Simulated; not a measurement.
How far is PAW off for HfSi?

```
Hf Si
1.0
     0.00000    3.02890    3.02890
     3.02890    0.00000    3.02890
     3.02890    3.02890    0.00000
Hf Si
1 1
Direct
  0.00000 0.00000 0.00000
  0.25000 0.25000 0.25000
```

Atom numbers follow the list: Hf1, Si2.

The conventional cell has a = 6.058 Å, b = 6.058 Å, c = 6.058 Å, α = 90.00°, β = 90.00°, γ = 90.00°. Hf (atom 1) is surrounded by 4 Si at 2.62 Å. Si (atom 2) is surrounded by 4 Hf at 2.62 Å.

The structure comes from a relaxation in the same program, started in the zincblende type, and has space group F-43m. Whether it is a known phase or the ground state wasn't checked.

Spin–orbit coupling is left out, though it moves levels of the heavy atoms by tenths of an eV or more.

Methods: DFT, PBE, PAW with the program's default frozen-core files, scalar-relativistic; DFT, PBE, all-electron PAW with datasets made for the crystal, scalar-relativistic; DFT, PBE, all-electron LAPW, scalar-relativistic.

For PAW: a Γ-centred 12×12×12 k mesh, Fermi–Dirac smearing of 0.05 eV, cutoff 420 eV, no spin polarisation. The crystal-made all-electron datasets (AE datasets) take a cutoff of 380 eV at this cell. LAPW targets a basis error of 0.25 meV/atom. The runs share mesh, smearing and spin set-up. Plane-wave (PAW) pressures include the program's estimate of the Pulay term.

Stress and pressure are positive in compression.

Levels count from the top of the valence band.

| quantity | PAW | AE datasets | LAPW |
| --- | --- | --- | --- |
| pressure (GPa) | -0.01 | -0.03 | -0.03 |
| band gap (eV) | 0.097 | 0.100 | 0.100 |
| highest filled level at X (eV) | 0.000 | 0.000 | 0.000 |
| lowest empty level at X (eV) | 0.097 | 0.100 | 0.100 |
| highest filled level at K (eV) | -0.257 | -0.257 | -0.257 |
| lowest empty level at K (eV) | 0.336 | 0.338 | 0.338 |

PAW's pressure differs from the LAPW value by +0.02 GPa. Datasets made for the crystal and LAPW share parts of one code, so their agreement isn't an independent check.

Run times: 3 timed runs behind this (inputs of 2 atoms) took 25 to 51 s of wall time each, on one thread (processor not recorded). The program was a development build.
